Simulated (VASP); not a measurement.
Here is a VASP 6.6.1 calculation.

INCAR

```
SYSTEM = B9PdN9
ALGO = Fast
EDIFF = 1E-7
ENCUT = 520
GGA = PE
ISIF = 2
ISMEAR = -1
LASPH = .True.
LCHARG = .False.
LREAL = Auto
LWAVE = .False.
NBANDS = 56
NELM = 100
PREC = Accurate
SIGMA = 0.02
```

Contents of KPOINTS:

```
k-points
0
Gamma
  2 2 1
  0 0 0
```

Contents of POSCAR:

```
B9PdN9
1.0
    7.5300000000      0.0000000000      0.0000000000
   -3.7650000000      6.5211710000      0.0000000000
    0.0000000000      0.0000000000     11.0000000000
B N Pd
9 9 1
Direct
   -0.0094014184     -0.0078787997      0.0893019091
   -0.0097711038      0.3255786422      0.0880490000
   -0.0094366117      0.6591034034      0.0903718182
    0.3235487057     -0.0078194545      0.0897563636
    0.3234100607      0.3248801481      0.0878122727
    0.3215193540      0.6577085619      0.0957030909
    0.6581811537     -0.0053803220      0.0946269091
    0.6570114432      0.3253309873      0.0890706364
    0.6582037820      0.6575058375      0.1010135455
    0.2125295482      0.1030848601      0.0872365455
    0.2118661581      0.4357758752      0.0874775455
    0.2124135235      0.7702164228      0.0913896364
    0.5457539037      0.1033651778      0.0902702727
    0.5452368203      0.4347164029      0.0888490909
    0.5456384430      0.7708065009      0.0978071818
    0.8795662168      0.1035539476      0.0891690909
    0.8792775383      0.4367149704      0.0895430909
    0.8808696486      0.7706468670      0.0916471818
    0.5530040371      0.6899066134      0.2890867273
```

Potentials or basis: VASP PAW PBE potentials, release 64 (B, N, Pd).

Launch:

```console
$ cat potpaw_PBE.64/B/POTCAR potpaw_PBE.64/N/POTCAR potpaw_PBE.64/Pd/POTCAR > POTCAR
$ mpirun -np 1 vasp_std > vasp.out
```

(1) What does it give for the largest force?

(2) Estimate the band gap on the k mesh.

## Answers

(1) 0.225 eV/Å.

(2) 1.46 eV, direct.

Caveat: the k mesh is coarse (spacing up to 0.48 Å⁻¹), so the values aren't converged.

The PBE single point behind this (19 atoms in its input) took 2.4 min of wall time on one MPI rank of Intel Xeon 6975P-C (Granite Rapids). The host was shared with other jobs, which can slow a run.
